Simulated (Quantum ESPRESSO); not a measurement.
**LiF (Griceite): zone-centre phonons**

Aim: the zone-centre modes of LiF (Griceite).

Method: DFT LDA, scalar-relativistic, plane waves, GBRV ultrasoft pseudopotentials, in Quantum ESPRESSO 7.5.

**1. Starting point**

The structure is cubic, space group Fm-3m (No. 225). Conventional cell: a = 4.028 Å, b = 4.028 Å, c = 4.028 Å, α = 90.00°, β = 90.00°, γ = 90.00°. Li has 6 F at 2.01 Å nearest. F has 6 Li at 2.01 Å nearest. Farther neighbours and most contacts between anions are not listed.

**2. A first look**

Before anything dear is run, a loose run with smearing shows whether this is a metal and how far the cell is from rest.

Contents of probe.in:

```
&control
   calculation = 'scf'
   prefix = 'x'
   outdir = './tmp'
   pseudo_dir = './pseudo'
   tprnfor = .true.
   tstress = .true.
   verbosity = 'high'
/
&system
   ibrav = 0
   nat = 2
   ntyp = 2
   ecutwfc = 55.0
   ecutrho = 440.0
   occupations = 'smearing'
   smearing = 'gaussian'
   degauss = 0.01
/
&electrons
   conv_thr = 1.0d-07
   mixing_beta = 0.7
   electron_maxstep = 100
/
ATOMIC_SPECIES
 Li      6.9400  Li.upf
 F      18.9984  F.upf
CELL_PARAMETERS angstrom
    -2.014000000    0.000000000    2.014000000
     0.000000000    2.014000000    2.014000000
    -2.014000000    2.014000000    0.000000000
ATOMIC_POSITIONS crystal
 Li     0.000000000   0.000000000   0.000000000
 F      0.500000000   0.500000000   0.500000000
K_POINTS automatic
 8 8 8 0 0 0
```

Run with:

```sh
> OMP_NUM_THREADS=1 mpirun -n 4 pw.x -nk 4 -in probe.in > probe.out
```

The program printed:

```text
[banners, grids, parts of the stress and lines that vanish by symmetry left out]
Program PWSCF v.7.5
     Message from routine setup:
     using ibrav=0 with symmetry is DISCOURAGED, use correct ibrav instead
[...]
kinetic-energy cutoff     =      55.0000  Ry
     charge density cutoff     =     440.0000  Ry
     scf convergence threshold =      1.0E-07
[...]
Exchange-correlation=  SLA  PZ   NOGX NOGC
                           (   1   1   0   0   0   0   0)
[...]
48 Sym. Ops., with inversion, found
[...]
(     0          1          0      )
                  (     0          0          1      )
[...]
(  0.0000000  1.0000000  0.0000000 )
                  ( -0.0000000 -0.0000000  1.0000000 )
[...]
(     1          0         -1      )
                  (     0          0         -1      )
[...]
( -0.0000000 -1.0000000 -0.0000000 )
[...]
(     0          1         -1      )
                  (     0          1          0      )
[...]
( -1.0000000  0.0000000  0.0000000 )
                  (  0.0000000  1.0000000 -0.0000000 )
[...]
number of k points=    29  Gaussian smearing, width (Ry)=  0.0100
[...]
End of self-consistent calculation
[...]
the Fermi energy is     4.6909 ev
!    total energy              =     -63.13806416 Ry
[...]
convergence has been achieved in   6 iterations
[...]
atom    1 type  1   force =     0.00000000   -0.00000000    0.00000000
     atom    2 type  2   force =     0.00000000    0.00000000    0.00000000
[...]
Total force =     0.000000     Total SCF correction =     0.000000
[...]
total   stress  (Ry/bohr**3)                   (kbar)     P=      -62.17
[...]
XML data file, charge density, pseudopotentials, collected wavefunctions

   JOB DONE.
```

Wall time 1.3 s (4 MPI ranks of Arm Neoverse V2, shared host); 5 s of CPU time.

This step gave:

```
volume per atom   : 8.169 Å³
pressure          : -6.217 GPa
gap on the k-mesh : 8.813 eV
```

A gap of 8.8 eV opens on this mesh, so the crystal is taken as an insulator; the start stands at -6.2 GPa.

**3. Relaxing the cell and atoms**

The relaxation runs at a cutoff a fifth above that of the response, since stress converges more slowly with the basis than frequencies do. Forces and stress are brought to rest with tight thresholds.

Contents of relax.in:

```
&control
   calculation = 'vc-relax'
   prefix = 'x'
   outdir = './tmp'
   pseudo_dir = './pseudo'
   tprnfor = .true.
   tstress = .true.
   forc_conv_thr = 2.0d-05
   etot_conv_thr = 1.0d-07
   nstep = 40
/
&system
   ibrav = 0
   nat = 2
   ntyp = 2
   ecutwfc = 66
   ecutrho = 528.0
   occupations = 'fixed'
   nbnd = 7
/
&electrons
   conv_thr = 1.0d-11
   mixing_beta = 0.7
   electron_maxstep = 100
/
&ions
/
&cell
   press_conv_thr = 0.2
/
ATOMIC_SPECIES
 Li      6.9400  Li.upf
 F      18.9984  F.upf
CELL_PARAMETERS angstrom
    -2.014000000    0.000000000    2.014000000
     0.000000000    2.014000000    2.014000000
    -2.014000000    2.014000000    0.000000000
ATOMIC_POSITIONS crystal
 Li     0.000000000   0.000000000   0.000000000
 F      0.500000000   0.500000000   0.500000000
K_POINTS automatic
 10 10 10 0 0 0
```

Run with:

```sh
> OMP_NUM_THREADS=1 mpirun -n 4 pw.x -nk 4 -in relax.in > relax.out
```

The program printed:

```text
[banners, grids, parts of the stress and lines that vanish by symmetry left out]
[banner, memory and clock lines left out]
Program PWSCF v.7.5

[...]
kinetic-energy cutoff     =      66.0000  Ry
     charge density cutoff     =     528.0000  Ry
     scf convergence threshold =      1.0E-11
[...]
energy convergence thresh.=      1.0E-07
     force convergence thresh. =      2.0E-05
     press convergence thresh. =      2.0E-01
     Exchange-correlation=  SLA  PZ   NOGX NOGC
                           (   1   1   0   0   0   0   0)
[...]
48 Sym. Ops., with inversion, found
[...]
number of k points=    47
[...]
End of self-consistent calculation
[...]
highest occupied, lowest unoccupied level (ev):     0.4596    9.2717
!    total energy              =     -63.13808659 Ry
[...]
convergence has been achieved in   9 iterations
[...]
atom    1 type  1   force =     0.00000000    0.00000000    0.00000000
     atom    2 type  2   force =    -0.00000000   -0.00000000    0.00000000
     Total force =     0.000000     Total SCF correction =     0.000000
[...]
total   stress  (Ry/bohr**3)                   (kbar)     P=      -63.14
[...]
number of bfgs steps    =   0
[...]
CELL_PARAMETERS (angstrom)
[...]
ATOMIC_POSITIONS (crystal)
Li               0.0000000000        0.0000000000        0.0000000000
F                0.5000000000        0.5000000000        0.5000000000
[...]
New effective cutoffs (rho, wfc):  537.49   67.42
[...]
End of self-consistent calculation
[...]
highest occupied, lowest unoccupied level (ev):     0.7217    9.8288
!    total energy              =     -63.13934934 Ry
[...]
convergence has been achieved in   6 iterations
[...]
atom    1 type  1   force =     0.00000000    0.00000000    0.00000000
     atom    2 type  2   force =     0.00000000    0.00000000    0.00000000
     Total force =     0.000000     Total SCF correction =     0.000000
[...]
total   stress  (Ry/bohr**3)                   (kbar)     P=      -42.72
[...]
number of bfgs steps    =   1
[...]
CELL_PARAMETERS (angstrom)
[...]
ATOMIC_POSITIONS (crystal)
Li               0.0000000000        0.0000000000        0.0000000000
F                0.5000000000        0.5000000000        0.5000000000
[...]
New effective cutoffs (rho, wfc):  555.42   69.67
[...]
End of self-consistent calculation
[...]
highest occupied, lowest unoccupied level (ev):     1.1414   10.7217
!    total energy              =     -63.14020585 Ry
[...]
convergence has been achieved in   8 iterations
[...]
atom    1 type  1   force =     0.00000000    0.00000000   -0.00000000
     atom    2 type  2   force =    -0.00000000   -0.00000000    0.00000000
     Total force =     0.000000     Total SCF correction =     0.000000
[...]
total   stress  (Ry/bohr**3)                   (kbar)     P=       -5.32
[...]
number of bfgs steps    =   2
[...]
CELL_PARAMETERS (angstrom)
[...]
ATOMIC_POSITIONS (crystal)
[...]
New effective cutoffs (rho, wfc):  557.94   69.99
[...]
End of self-consistent calculation
[...]
highest occupied, lowest unoccupied level (ev):     1.2015   10.8495
!    total energy              =     -63.14021717 Ry
[...]
convergence has been achieved in   6 iterations
[...]
atom    1 type  1   force =     0.00000000    0.00000000    0.00000000
     atom    2 type  2   force =     0.00000000    0.00000000    0.00000000
     Total force =     0.000000     Total SCF correction =     0.000000
[...]
total   stress  (Ry/bohr**3)                   (kbar)     P=        0.51
[...]
number of bfgs steps    =   3
[...]
CELL_PARAMETERS (angstrom)
[...]
ATOMIC_POSITIONS (crystal)
[...]
New effective cutoffs (rho, wfc):  557.72   69.96
[...]
End of self-consistent calculation
[...]
highest occupied, lowest unoccupied level (ev):     1.1962   10.8383
!    total energy              =     -63.14021727 Ry
[...]
convergence has been achieved in   5 iterations
[...]
atom    1 type  1   force =     0.00000000    0.00000000   -0.00000000
     atom    2 type  2   force =     0.00000000   -0.00000000    0.00000000
     Total force =     0.000000     Total SCF correction =     0.000000
[...]
total   stress  (Ry/bohr**3)                   (kbar)     P=       -0.01
[...]
number of bfgs steps    =   4
[...]
small trust_radius: resetting bfgs history
[...]
CELL_PARAMETERS (angstrom)
[...]
ATOMIC_POSITIONS (crystal)
[...]
New effective cutoffs (rho, wfc):  557.72   69.96
[...]
End of self-consistent calculation
[...]
highest occupied, lowest unoccupied level (ev):     1.1962   10.8383
!    total energy              =     -63.14021727 Ry
[...]
convergence has been achieved in   3 iterations
[...]
atom    1 type  1   force =    -0.00000000    0.00000000   -0.00000000
     atom    2 type  2   force =     0.00000000   -0.00000000    0.00000000
     Total force =     0.000000     Total SCF correction =     0.000000
[...]
total   stress  (Ry/bohr**3)                   (kbar)     P=       -0.00
[...]
bfgs converged in   6 scf cycles and   5 bfgs steps
[...]
End of BFGS Geometry Optimization
     Final enthalpy           =     -63.1402172739 Ry
     File ./tmp/x.bfgs deleted, as requested
[...]
CELL_PARAMETERS (angstrom)
[...]
ATOMIC_POSITIONS (crystal)
Li              -0.0000000000        0.0000000000        0.0000000000
F                0.5000000000        0.5000000000        0.5000000000
[...]
Final scf calculation at the relaxed structure.
[...]
kinetic-energy cutoff     =      66.0000  Ry
     charge density cutoff     =     528.0000  Ry
     scf convergence threshold =      1.0E-13
[...]
press convergence thresh. =      2.0E-01
     Exchange-correlation=  SLA  PZ   NOGX NOGC
                           (   1   1   0   0   0   0   0)
[...]
48 Sym. Ops., with inversion, found
[...]
number of k points=    47
[...]
c_bands:  1 eigenvalues not converged
[...]
End of self-consistent calculation
[...]
highest occupied, lowest unoccupied level (ev):     1.1962   10.8383
!    total energy              =     -63.14020922 Ry
[...]
convergence has been achieved in  10 iterations
[...]
atom    1 type  1   force =    -0.00000000    0.00000000   -0.00000000
     atom    2 type  2   force =     0.00000000    0.00000000    0.00000000
     Total force =     0.000000     Total SCF correction =     0.000000
[...]
total   stress  (Ry/bohr**3)                   (kbar)     P=        0.11
[...]
XML data file, charge density, pseudopotentials, collected wavefunctions
```

It took 8.8 s on 4 MPI ranks.

Step by step:

```tsv
step	energy less that of the first step (eV)	largest force (eV/Å)	pressure (GPa)	volume (Å³)
1	0.0000	0.0000	-6.31	16.34
2	-0.0172	0.0000	-4.27	15.82
3	-0.0288	0.0000	-0.53	15.06
4	-0.0290	0.0000	0.05	14.96
5	-0.0290	0.0000	0.00	14.97
6	-0.0290	0.0000	0.00	14.97
7	-0.0289	0.0000	0.01	14.97
```

```tsv
conventional cell, symmetrised	before	after	change
a (Å)	4.028	3.912	-2.9 %
b (Å)	4.028	3.912	-2.9 %
c (Å)	4.028	3.912	-2.9 %
volume (Å³/atom)	8.17	7.48	-8.4 %
```

The relaxed structure:

```xyz
2
Lattice="-1.9559 0.0000 1.9559 0.0000 1.9559 1.9559 -1.9559 1.9559 0.0000" Properties=species:S:1:pos:R:3 pbc="T T T"
Li    0.0000    0.0000    0.0000
F    -1.9559    1.9559    1.9559
```

The last row of the table of steps is pw.x's closing run on a basis chosen anew for the final cell, so its energy can jump.

Numbers from this step:

```
volume per atom   : 7.483 Å³
pressure          : 0.01100 GPa
gap on the k-mesh : 9.642 eV
```

The volume changes by -8.4 % from the cell with which this run began.

**4. Ground state**

Perturbation theory inherits every error of the wavefunctions, so the threshold is set near the limit of the arithmetic. With a gap, occupations are fixed, which also allows the response to an electric field.

Contents of scf.in:

```
&control
   calculation = 'scf'
   prefix = 'x'
   outdir = './tmp'
   pseudo_dir = './pseudo'
   tprnfor = .true.
   tstress = .true.
/
&system
   ibrav = 0
   nat = 2
   ntyp = 2
   ecutwfc = 55.0
   ecutrho = 440.0
   occupations = 'fixed'
   nbnd = 7
/
&electrons
   conv_thr = 1.0d-12
   mixing_beta = 0.7
   electron_maxstep = 100
/
ATOMIC_SPECIES
 Li      6.9400  Li.upf
 F      18.9984  F.upf
CELL_PARAMETERS angstrom
    -1.955924786    0.000000000    1.955924786
     0.000000000    1.955924786    1.955924786
    -1.955924786    1.955924786    0.000000000
ATOMIC_POSITIONS crystal
 Li     0.000000000   0.000000000   0.000000000
 F      0.500000000   0.500000000   0.500000000
K_POINTS automatic
 12 12 12 0 0 0
```

Run with:

```sh
> OMP_NUM_THREADS=1 mpirun -n 4 pw.x -nk 4 -in scf.in > scf.out
```

The program printed:

```text
[banners, grids, parts of the stress and lines that vanish by symmetry left out]
[banner, memory and clock lines left out]
Program PWSCF v.7.5

[...]
kinetic-energy cutoff     =      55.0000  Ry
     charge density cutoff     =     440.0000  Ry
     scf convergence threshold =      1.0E-12
[...]
Exchange-correlation=  SLA  PZ   NOGX NOGC
                           (   1   1   0   0   0   0   0)
[...]
48 Sym. Ops., with inversion, found
[...]
number of k points=    72
[...]
End of self-consistent calculation
[...]
highest occupied, lowest unoccupied level (ev):     1.1973   10.8383
!    total energy              =     -63.14018662 Ry
[...]
convergence has been achieved in   9 iterations
[...]
atom    1 type  1   force =     0.00000000    0.00000000    0.00000000
     atom    2 type  2   force =     0.00000000    0.00000000   -0.00000000
     Total force =     0.000000     Total SCF correction =     0.000000
[...]
total   stress  (Ry/bohr**3)                   (kbar)     P=       -0.05
[...]
XML data file, charge density, pseudopotentials, collected wavefunctions
```

It took 2.1 s on 4 MPI ranks; 7.9 s of CPU time.

Numbers from this step:

```
pressure          : -0.005 GPa
gap on the k-mesh : 9.641 eV
```

The cell stands at -0.005 GPa, close enough for phonons.

(Part 1 of 4 ends here.)

[Host names and launcher messages were left out of these logs when they were recorded.]

[Logs are printed without paths, hosts, clocks, repeated set-up lines and the standing remarks that a program may print on its own settings, such as how far it seeks lower states.]

[Hosts, paths, dates, database ids (printed as entryN), source tags and the programs' standing remarks are cut or masked in the printed files.]
